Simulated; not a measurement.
All numbers below come from DFT PBE, scalar-relativistic, plane waves, PAW. Each cell gets a short relaxation within its symmetry: 420 eV, a coarse mesh through Γ, smearing of 0.2 eV, at most 16 steps to 0.08 eV/Å and 0.8 GPa. No spin polarisation. Energies are free energies per atom, good to about 0.1 eV/atom between metallic cells, end volumes are rough, and groups of ends are read at 0.1 Å.

Two trial cells of BeCd3Te4, not yet relaxed:

A.

```
Be Cd Te
1.0
     2.99311    1.72807    7.94694
    -2.99311    1.72807    7.94694
     0.00000   -3.45615    7.94694
Be Cd Te
1 3 4
Direct
  0.50000 0.50000 0.50000
  0.50000 0.50000 0.00000
  0.00000 0.50000 0.50000
  0.50000 0.00000 0.50000
  0.00000 0.00000 0.50000
  0.50000 0.00000 0.00000
  0.00000 0.50000 0.00000
  0.00000 0.00000 0.00000
```

B.

```
Be Cd Te
1.0
     4.23428   -6.00042    0.00000
     4.23428    6.00042    0.00000
     0.00000    0.00000    4.26792
Be Cd Te
1 3 4
Direct
  0.50000 0.50000 0.00000
  0.00000 0.50000 0.50000
  0.50000 0.00000 0.50000
  0.00000 0.00000 0.00000
  0.24443 0.75557 0.00000
  0.75991 0.75991 0.50000
  0.24009 0.24009 0.50000
  0.75557 0.24443 0.00000
```

Problem. Does the order of the two change on relaxation?

Solution. As given, B is lower by 0.65 eV/atom. Relaxed, B is lower by 0.51 eV/atom, so the order holds. A goes from R-3m at 30.8 Å³/atom to R-3m at 25.6 Å³/atom and gains 0.24 eV/atom. B goes from Cmmm at 27.1 Å³/atom to Cmmm at 26.5 Å³/atom and gains 0.10 eV/atom. The closest pair in A goes from Be–Te, Cd–Te and Cd–Cd at 2.99 Å to Be–Te, Cd–Te and Cd–Cd at 3.28 Å. The closest pair in B goes from Cd–Te at 2.93 Å to Be–Te at 2.79 Å. At the end: counting Te atoms around Be and Cd (those within 1.25 times the shortest such distance or 1.15 times the sum of covalent radii; the shortest distance is added where it is long for a bond), A has Be 6 from 3.3 Å, Cd 6 and B has Be 6 from 2.8 Å, Cd 6. The lowest end among all the guesses of this search lies 0.30 eV/atom under the better of the two.

Spin–orbit coupling, which can matter for Te, is left out.

Of two of the runs behind this (PBE cell relaxation; inputs of 8 atoms), the shorter took 81 s of wall time and the longer 1.9 min, on one thread of Intel Xeon Platinum 8259CL (Skylake/Cascade Lake). Launch command: `dft run input.yaml --threads 1 --pin off --max-ram 2560MiB --backend cpu --events-out ev --progress --plain --runs-dir out`. The hosts were shared with other jobs. The program was a development build.
